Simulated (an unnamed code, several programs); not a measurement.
BeSe, NiAs type, relaxed with PBE in the unnamed code (plane waves, PAW): space group P6_3/mmc (No. 194), hexagonal; conventional cell a = 3.520 Å, c = 5.546 Å, 14.88 Å³ an atom. Be is surrounded by 6 Se at 2.46 Å; Se is surrounded by 6 Be at 2.46 Å. The cell was then scaled with its shape and fractional coordinates held, which makes it stiffer than a relaxed compression. The structure was generated, not taken from experiment, and needn't be the ground state; spin polarisation is off.

```csv
V (Å³/atom),E (meV/atom)
13.983,16.52
14.875,0.00
15.322,3.48
15.768,13.37
```

Question: Pass a cubic E = c₀ + c₁u + c₂u² + c₃u³, with u = V − 14.987 Å³, through these points.

Answer: c₀ = 0.21, c₁ = +3.921, c₂ = 18.100, c₃ = -1.9786 (meV and Å³).

Question: Where is the minimum, and what bulk modulus follows?

Answer: dE/du = 0 at u = -0.106, so V₀ = 14.88 Å³. B = V₀ d²E/dV² = 14.88 × (2c₂ + 6c₃u) = 14.88 × 37.465 = 557 meV/Å³, and 1 meV/Å³ is 0.16022 GPa: 89 GPa. A third-order Birch-Murnaghan fit to all five points gives 14.88 Å³ and 89 GPa.

Question: Predict the energy and the pressure at the withheld volume, 14.429 Å³.

Answer: With u = -0.558: E ≈ 4.00 meV and P = −dE/dV ≈ +2.90 GPa. The run gives 3.94 meV and, from its stress, +2.89 GPa.

Run times: 5 of the runs behind this (PBE single point; inputs of 4 atoms) needed 1.1 to 1.3 s of wall time each (median 1.2 s), on 2 threads of Arm Neoverse V2. Launch command: `dft run input.yaml --threads 2 --pin off --max-ram 2764MiB --backend cpu --events-out ev --progress --plain --runs-dir out`. The hosts were shared, and the unnamed code was a development build.
